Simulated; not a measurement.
Free-standing sheet of LuSeI:

```
CELL_PARAMETERS angstrom
3.97923 0.00000 0.00000
-1.98962 3.44612 0.00000
0.00000 0.00000 32.00000
ATOMIC_POSITIONS crystal
Lu 0.00000 0.00000 0.50738
Se 0.33333 0.66667 0.55294
I 0.33333 0.66667 0.43968
```

All numbers below come from DFT PBE+D3(BJ), scalar-relativistic, plane waves, PAW. Plane waves to 420 eV, a k mesh through Γ of 9×9×1 on the computed 3-atom cell and Gaussian smearing (0.02 eV); no spin polarisation. No periodic images along c.

Without a field its gap is 2.38 eV.

Problem. An external electric field is applied along +c with the atoms held. How do the gap, the energy and the largest force respond?

Solution. 
```csv
field (V/Å),gap,ΔE (meV/cell),largest force (eV/Å)
-0.20,2.39 eV,-22.8,0.072
+0.10,2.37 eV,5.1,0.037
+0.20,2.36 eV,6.0,0.074
+0.35,2.35 eV,-0.7,0.127
```

All gaps are read on the mesh alone.

Spin-orbit coupling is left out, which matters for the bands of heavy elements. The sheet is a generated trial structure of the 1H type, which may not exist. An odd k mesh misses the midpoints of the zone's edges, so a slab's gap and band edges read on it can be off.

The energies follow ΔE = −p·F − ½·α·F² with |p| = 0.072 e·Å and α = 0.422 e·Å²/V a cell (6.1 Å³ as a polarisability volume), for clamped atoms.

Wall time of the runs with 3 atoms in the input: PBE+D3(BJ) single point (4 runs), 38 to 39 s each; PBE+D3(BJ) cell relaxation, 45 s. They ran on 2 threads of Arm Neoverse N1. The times give a sense of scale, and aren't a controlled comparison. The hosts were shared, so the times are rough. The program was a development build.
